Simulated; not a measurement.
Theory: DFT PBE, scalar-relativistic, plane waves, PAW. All cells share a 420 eV cutoff and Γ-centred k meshes spaced at most about 0.3 Å⁻¹ (about 0.25 or finer for metals, 2π included). No spin polarisation in the final relaxations.

All energies are static (0 K, no zero-point motion). All come from trial cells, and lower structures may exist.

**Question.** Order these relaxed structures of BSe by energy, lowest first, with the energy over the lowest of them.
1. Space group P6/mmm (No. 191), hexagonal, a = 4.214 Å, c = 3.882 Å. B is surrounded by 2 Se at 1.94 Å; Se is surrounded by 2 B at 1.94 Å.
2. Space group P4/nmm (No. 129), tetragonal, a = 3.882 Å, c = 5.812 Å. B is surrounded by 4 Se at 2.18 Å and 4 B at 2.75 Å; around Se lie 4 B at 2.18 Å.
3. Space group Cmmm (No. 65), orthorhombic, a = 3.065 Å, b = 7.925 Å, c = 3.071 Å. B has 4 Se at 2.17 Å; around Se lie 4 B at 2.17 Å.
4. Space group F-43m (No. 216), cubic, a = 4.982 Å. Around B lie 4 Se at 2.16 Å; around Se lie 4 B at 2.16 Å.

**Answer.** 2 (0 meV/atom), 4 (223 meV/atom), 3 (337 meV/atom), 1 (749 meV/atom). Forms: 2 anti-litharge type, P4/nmm; 4 zinc blende type, F-43m; 3 Cmmm; 1 P6/mmm. Counting Se atoms around B (those within 1.25 times the shortest such distance or 1.15 times the sum of covalent radii): cell 2 has B 4; cell 4 has B 4; cell 3 has B 4; cell 1 has B 2. Even the lowest lies +0.70 eV/atom against the elements.

No dispersion correction is applied, so the spacing and binding between layers, chains or molecules are poorly described (P4/nmm, Cmmm, P6/mmm), and this can change margins and order among such cells. In F-43m, Cmmm, P6/mmm an odd number of electrons in the primitive cell allows no gap without spin; a larger cell or a magnetic state could open one. A magnetic state wasn't ruled out in cells without spin, among them F-43m, Cmmm, P6/mmm. Cells relaxed within their symmetry can be saddle points. Some types were kept out of the candidates beforehand, so the set may lack a known form.

Timing: 4 of the runs behind this (PBE cell relaxation; inputs of 2 to 4 atoms) needed 19 s to 4 min of wall time each, on one thread of Arm Neoverse V2. Launch command: `dft run input.yaml --threads 1 --pin off --max-ram 2560MiB --backend cpu --events-out ev --progress --plain --runs-dir out`. The hosts were shared with other jobs. The program was a development build.
